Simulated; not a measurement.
# FeAs, rocksalt type: one geometry, two states

An SCF can end in more than one state. Here FeAs, rocksalt type, a structure type of another compound, with these elements put in, is run from each state found earlier: which lies lowest, and what else changes?

Method: DFT, PBE, plane waves, PAW.

## (1) Geometry

The structure is cubic, space group Fm-3m (No. 225). Conventional cell: a = 5.105 Å, b = 5.105 Å, c = 5.105 Å, α = 90.00°, β = 90.00°, γ = 90.00°. Fe (site symmetry m-3m) has 6 As at 2.55 Å as nearest neighbours. As (site symmetry m-3m) is surrounded by 6 Fe at 2.55 Å.

In its conventional cell, by symmetry (the run takes the cell typed in the input):

```cif
data_structure
_symmetry_space_group_name_H-M 'Fm-3m'
_symmetry_Int_Tables_number 225
_cell_length_a 5.1054
_cell_length_b 5.1054
_cell_length_c 5.1054
_cell_angle_alpha 90.000
_cell_angle_beta 90.000
_cell_angle_gamma 90.000
_cell_volume 133.07
loop_
_atom_site_label
_atom_site_type_symbol
_atom_site_symmetry_multiplicity
_atom_site_Wyckoff_symbol
_atom_site_fract_x
_atom_site_fract_y
_atom_site_fract_z
_atom_site_occupancy
Fe1 Fe 4 a 0.00000 0.00000 0.00000 1
As1 As 4 b 0.50000 0.00000 0.00000 1
```

The states: A, Fe1 up, Fe2 down (collinear spin); B, Fe1 up, Fe2 up (collinear spin). Each run reads its own saved solution as saved_state.

## (2) Run from state A

The input, input.yaml:

```yaml
crystal:
  lattice:
    - [5.10542028, 2.55271014, 2.55271014]
    - [2.55271014, 5.10542028, 2.55271014]
    - [2.55271014, 2.55271014, 5.10542028]
  atoms:
    - { symbol: Fe, position: [0.0, 0.0, 0.0], spin: 5.0 }
    - { symbol: Fe, position: [0.5, 0.5, 0.5], spin: -5.0 }
    - { symbol: As, position: [0.25, 0.25, 0.25] }
    - { symbol: As, position: [0.75, 0.75, 0.75] }
kpoints:
  mp_grid: { grid: [6, 6, 6], shift: [0, 0, 0] }
magnetization:
  spin_polarized: true
scf:
  occupations: { method: fermi_dirac }
  lower_state_search: "off"
  max_iter: 200
hamiltonian:
  pseudopotentials: { kind: paw }
  xc: pbe
basis:
  ecutwfc: 420
  fft_grid_basis: typed
output:
  forces: true
  stress: true
  eigenvalues: true
  bader: true
  populations: true
  elf: true
  write_potential: true
  volumetric_format: npy
  dos:
    e_range: [-12, 8]
    de: 0.05
    projected: { site_lists: { As: [As], Fe: [Fe] } }
checkpoint:
  read: saved_state
```

The log of the run, cut to the lines that bear on the results:

```text
Warning: checkpoint.read: basis.xc_grid differs: saved 1, current 2 (points along each axis for each point of the dense box; where the key is left out runs that use forces, runs that use the stress, dielectric runs by a finite field, finite-displacement phonons, runs of [...]
Warning: RAYON_NUM_THREADS=1 ignored (pool sized by the plan → 1); use --threads N
[...]
Pseudopotentials: kind: paw
Pseudopotential: Fe, paw, valence charge 16, recommended cutoff 420 eV (normal), Fe.paw
Pseudopotential: As, paw, valence charge 15, recommended cutoff 420 eV (normal), As.paw
Functional definition: PBE
[...]
Crystal: 4 atoms, lattice volume = 66.537 Å³
Basis set: ecut = 420 eV, 1297 PW (Γ), exchange–correlation on 90×90×90 points (8 copies of the dense FFT grid, shifted against one another)
Bands: 44, of which v1, the nominal top of the filled ones, is band 31 counted from 1 (30 counted from 0)
Symmetry: 12 space group operations
Space group: R-3m (ITA 166), of the structure as read, at distance tolerance 4.1e-5 Å
Magnetic group: BNS 166.102 (UNI 1332), of the structure as read, at distance tolerance 4.1e-5 Å
k-points: 32 of 216
[...]
Starting moments: Σ|m| = 10 μB on 2 of 4 sites; this step starts from the density that it was given
[...]
the translation (0.5, 0.5, 0.5) carries every atom to within crystal.symmetry.tolerance of an atom of its element with the starting moment reversed, but both spin channels are solved: the run starts from a saved state that isn't shown to keep it, or this solve from the single point that [...]
SCF converged after 12 iterations
Magnetization: -0.0000 μB (31.0000 up, 31.0000 down)
Absolute magnetization: 5.5520 μB (∫|ρ↑−ρ↓|, with the PAW one-centre terms)
Spin contamination: 2.4983 ħ² per cell (⟨S²⟩ above its minimum at these occupations)
Per-site moments (μB) at R_I (Å): [(2.6056622114844923, 1.0529929327499998), (-2.6056824588283836, 1.05299293275), (1.6557519878860136e-7, 1.05299293275), (1.655751988899347e-7, 1.0529929327499998)]
Free energy (F): -18672.182444 eV
[...]
E sigma→0 (E₀):  -18672.089737 eV
Entropy (-TS):   -0.185414 eV (-46.354 meV/atom)
Fermi energy:    13.236723 eV
[...]
--- Forces (eV/Å), atoms counted from 1 ---
  atom   1  Fe     0.00000000     0.00000000    -0.00000000
  atom   2  Fe     0.00000000    -0.00000000     0.00000000
  atom   3  As     0.00000611     0.00000611     0.00000611
  atom   4  As    -0.00000611    -0.00000611    -0.00000611
[...]
--- Stress (GPa, compression-positive) ---
       -4.199907       1.315920       1.315920
        1.315920      -4.199907       1.315920
        1.315920       1.315920      -4.199907
  P = ⅓ Tr σ = -4.1999 GPa (-41.999 kbar)
--- Band table (eV; the first three rows and the last of 64) ---
[...]
--- Löwdin populations: 4 sites ---
  site symbol       q [e]    m [muB]
     0     Fe     15.3338     2.6395
     1     Fe     15.3338    -2.6395
     2     As     15.5240     0.0000
     3     As     15.5240     0.0000
  spilling = 0.004585 (of n_electrons = 62.000000)
--- Bader charges: 4 sites ---
  site symbol  charge [e]  shift [e]    m [muB]
     0     Fe      0.5618     0.0022     2.6591
     1     Fe      0.5618     0.0022    -2.6591
     2     As     -0.5618     0.0022     0.0000
     3     As     -0.5618     0.0022     0.0000
  estimated error of the sums over rays = 4.5e-4 e
```

It took 35 s on 1 thread of an x86-64 CPU, shared host; peak memory 0.57 GiB.

## (3) State A: levels and charges

Counts of states in windows (eV from the Fermi level; tetrahedra), total and projected:

| from | to | total | up | down | As p | Fe s | Fe d |
| --- | --- | --- | --- | --- | --- | --- | --- |
| -7.0 | -6.0 | 0.06 | 0.03 | 0.03 | 0.04 | 0.01 | 0.01 |
| -6.0 | -5.0 | 1.80 | 0.90 | 0.90 | 1.16 | 0.24 | 0.33 |
| -5.0 | -4.0 | 2.25 | 1.12 | 1.12 | 1.40 | 0.10 | 0.65 |
| -4.0 | -3.0 | 5.35 | 2.68 | 2.68 | 1.81 | 0.06 | 3.38 |
| -3.0 | -2.0 | 5.23 | 2.62 | 2.62 | 0.97 | 0.06 | 4.12 |
| -2.0 | -1.0 | 3.01 | 1.50 | 1.50 | 0.98 | 0.06 | 1.89 |
| -1.0 | 0.0 | 4.12 | 2.06 | 2.06 | 0.90 | 0.14 | 2.85 |
| 0.0 | 1.0 | 5.34 | 2.67 | 2.67 | 0.85 | 0.18 | 4.10 |
| 1.0 | 2.0 | 2.58 | 1.29 | 1.29 | 1.09 | 0.08 | 1.24 |
| 2.0 | 3.0 | 1.91 | 0.95 | 0.95 | 0.93 | 0.11 | 0.70 |
| 3.0 | 4.0 | 0.65 | 0.33 | 0.33 | 0.31 | 0.12 | 0.16 |
| 4.0 | 5.0 | 0.71 | 0.35 | 0.35 | 0.14 | 0.30 | 0.05 |

Gathered by element (positive charge: electrons given up): Löwdin charges also hold the electrons that the projection spills.

| element | atoms | Bader charge (e) | Bader volume (Å³) | Löwdin charge (e) | Bader moment, size (μB) |
| --- | --- | --- | --- | --- | --- |
| Fe | 2 | +0.56 | 12.5 | +0.67 | 2.66 |
| As | 2 | -0.56 | 20.8 | -0.52 | 0.00 |

The Löwdin projection spills 0.5 % of the electrons and depends on the orbitals chosen; where it disagrees with Bader's partition, neither is an observable.

The main site moments: Fe1 up, Fe2 down.

## (4) State B: the run

Changes to input.yaml since step 2:

```diff
@@ -7,3 +7,3 @@
     - { symbol: Fe, position: [0.0, 0.0, 0.0], spin: 5.0 }
-    - { symbol: Fe, position: [0.5, 0.5, 0.5], spin: -5.0 }
+    - { symbol: Fe, position: [0.5, 0.5, 0.5], spin: 5.0 }
     - { symbol: As, position: [0.25, 0.25, 0.25] }
@@ -12,2 +12,13 @@
   mp_grid: { grid: [6, 6, 6], shift: [0, 0, 0] }
+  band_path:
+    path:
+      - [0.0, 0.0, 0.0]
+      - [0.5, 1.0, 0.5]
+      - [0.875, 1.25, 0.875]
+      - [1.125, 1.125, 0.75]
+      - [0.0, 0.0, 0.0]
+      - [1.0, 1.0, 1.0]
+      - [1.0, 1.25, 0.75]
+      - [0.5, 1.0, 0.5]
+    npoints: 8
 magnetization:
```

The log of the run, cut to the lines that bear on the results:

```text
Warning: checkpoint.read: basis.xc_grid differs: saved 1, current 2 (points along each axis for each point of the dense box; where the key is left out runs that use forces, runs that use the stress, dielectric runs by a finite field, finite-displacement phonons, runs of [...]
Warning: RAYON_NUM_THREADS=1 ignored (pool sized by the plan → 1); use --threads N
[...]
Pseudopotentials: kind: paw
Pseudopotential: Fe, paw, valence charge 16, recommended cutoff 420 eV (normal), Fe.paw
Pseudopotential: As, paw, valence charge 15, recommended cutoff 420 eV (normal), As.paw
Functional definition: PBE
[...]
Crystal: 4 atoms, lattice volume = 66.537 Å³
Basis set: ecut = 420 eV, 1297 PW (Γ), exchange–correlation on 90×90×90 points (8 copies of the dense FFT grid, shifted against one another)
Bands: 44, of which v1, the nominal top of the filled ones, is band 31 counted from 1 (30 counted from 0)
Symmetry: 24 space group operations
Space group: Fm-3m (ITA 225), of the structure as read, at distance tolerance 4.1e-5 Å
[...]
Entropy (-TS):   -0.209058 eV (-52.265 meV/atom)
Fermi energy:    13.301699 eV
[...]
--- Forces (eV/Å), atoms counted from 1 ---
  atom   1  Fe     0.00000000     0.00000000     0.00000000
  atom   2  Fe     0.00000000    -0.00000000     0.00000000
  atom   3  As    -0.00000000    -0.00000000    -0.00000000
  atom   4  As    -0.00000000     0.00000000    -0.00000000
[...]
--- Stress (GPa, compression-positive) ---
       -5.717454       0.022737       0.022737
        0.022737      -5.717454       0.022737
        0.022737       0.022737      -5.717454
  P = ⅓ Tr σ = -5.7175 GPa (-57.175 kbar)
--- Band table (eV; the first three rows and the last of 64) ---
[...]
--- Löwdin populations: 4 sites ---
  site symbol       q [e]    m [muB]
     0     Fe     15.3543     2.6558
     1     Fe     15.3543     2.6558
     2     As     15.5006    -0.0186
     3     As     15.5006    -0.0186
  spilling = 0.004681 (of n_electrons = 62.000000)
--- Bader charges: 4 sites ---
  site symbol  charge [e]  shift [e]    m [muB]
     0     Fe      0.5469     0.0025     2.6836
     1     Fe      0.5469     0.0025     2.6836
     2     As     -0.5469     0.0025    -0.0557
     3     As     -0.5469     0.0025    -0.0557
  estimated error of the sums over rays = 4.0e-4 e
```

Wall time 40 s (1 thread of an x86-64 CPU, shared host); peak memory 0.58 GiB.

## (5) State B: levels and charges

States per cell by energy window, from dos.tsv and pdos.tsv (tetrahedra; eV from the Fermi level):

| from | to | total | up | down | As p | Fe s | Fe d |
| --- | --- | --- | --- | --- | --- | --- | --- |
| -7.0 | -6.0 | 0.11 | 0.10 | 0.01 | 0.07 | 0.02 | 0.02 |
| -6.0 | -5.0 | 2.00 | 1.26 | 0.73 | 1.32 | 0.24 | 0.36 |
| -5.0 | -4.0 | 2.31 | 1.36 | 0.96 | 1.35 | 0.09 | 0.77 |
| -4.0 | -3.0 | 4.38 | 3.20 | 1.18 | 1.53 | 0.05 | 2.71 |
| -3.0 | -2.0 | 6.53 | 4.18 | 2.36 | 1.36 | 0.04 | 5.05 |
| -2.0 | -1.0 | 3.02 | 2.25 | 0.78 | 0.88 | 0.14 | 1.86 |
| -1.0 | 0.0 | 3.41 | 1.25 | 2.16 | 0.72 | 0.08 | 2.44 |
| 0.0 | 1.0 | 5.82 | 1.06 | 4.76 | 1.01 | 0.18 | 4.41 |
| 1.0 | 2.0 | 2.46 | 0.85 | 1.61 | 1.12 | 0.07 | 1.10 |
| 2.0 | 3.0 | 1.50 | 0.53 | 0.97 | 0.77 | 0.08 | 0.53 |
| 3.0 | 4.0 | 0.77 | 0.24 | 0.54 | 0.33 | 0.16 | 0.20 |
| 4.0 | 5.0 | 0.80 | 0.47 | 0.33 | 0.15 | 0.32 | 0.04 |

By element, from the tables in the log (a charge is positive for electrons lost): Löwdin charges also hold the electrons that the projection spills.

| element | atoms | Bader charge (e) | Bader volume (Å³) | Löwdin charge (e) | Bader moment, size (μB) |
| --- | --- | --- | --- | --- | --- |
| Fe | 2 | +0.55 | 12.6 | +0.64 | 2.68 |
| As | 2 | -0.55 | 20.7 | -0.50 | 0.06 |

The Löwdin projection spills 0.5 % of the electrons and depends on the orbitals chosen; where it disagrees with Bader's partition, neither is an observable.

The main site moments: Fe1 up, Fe2 up.

## (6) Results

| state | free energy (meV/atom) | largest site moment (μB) | size of the net moment (μB/cell) | gap (eV) | pressure (GPa) | largest force (eV/Å) | SCF cycles |
| --- | --- | --- | --- | --- | --- | --- | --- |
| A | 40.3 | 2.61 | 0.00 | metal | -4.2 | 0.00 | 12 |
| B | 0.0 | 2.59 | 5.26 | metal | -5.7 | 0.00 | 16 |

What this shows: State B wins by 40.3 meV per atom over A. At the same volume their pressures differ by 1.5 GPa. Every run converged, so convergence alone does not show that a state is the lowest.

Caveats: the k mesh is coarse for a cell without a gap.
